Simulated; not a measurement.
## LiAlO₂ (R-3m): G0W0 and the starting functional

```xyz
4
Lattice="1.3510 0.7800 4.5677 -1.3510 0.7800 4.5677 0.0000 -1.5600 4.5677" Properties=species:S:1:pos:R:3 pbc="T T T"
Al    0.0000    0.0000    0.0000
Li    0.0000    0.0000    6.8515
O     0.0000    0.0000    3.4258
O     0.0000    0.0000   10.2773
```

Held fixed:

```json
{
 "datasets": "soft PAW set, first generation",
 "k mesh": "4×4×4",
 "empty bands": "186",
 "response cutoff": "200 eV",
 "frequencies": "contour deformation",
 "q → 0 term": "analytic weight of Carrier, Rohra and Görling",
 "band sums": "cut at the band count"
}
```

The gap is read direct at Γ, linearised, between the Kohn-Sham band edges among the points solved. Wave cutoffs: 420, 500 eV in the order of the table.

(1) The orbitals come from PBE, r²SCAN in turn. Does G0W0 narrow the spread of the gaps between these starts?

Answers

(1) The Kohn-Sham gaps spread over 0.94 eV and the G0W0 gaps over 0.47 eV, so the dependence on the start shrinks but stays.

| orbitals | KS gap (eV) | G0W0 gap (eV) |
| --- | --- | --- |
| PBE | 6.71 | 9.67 |
| r²SCAN | 7.65 | 10.14 |

Soft PAW datasets can miss an all-electron G0W0 gap by more than 5 %. The cell is a model at fixed atoms and needn't be the relaxed known crystal. The PAW or pseudopotential files were made with PBE. The mesh is coarse, so these are values at the stated settings, not converged ones. Band sums or response are cut, so the gap isn't at its basis limit. The gap is read on the mesh, and the crystal's band edges can lie off it. With r²SCAN or HSE06 the Kohn-Sham levels are generalised ones.
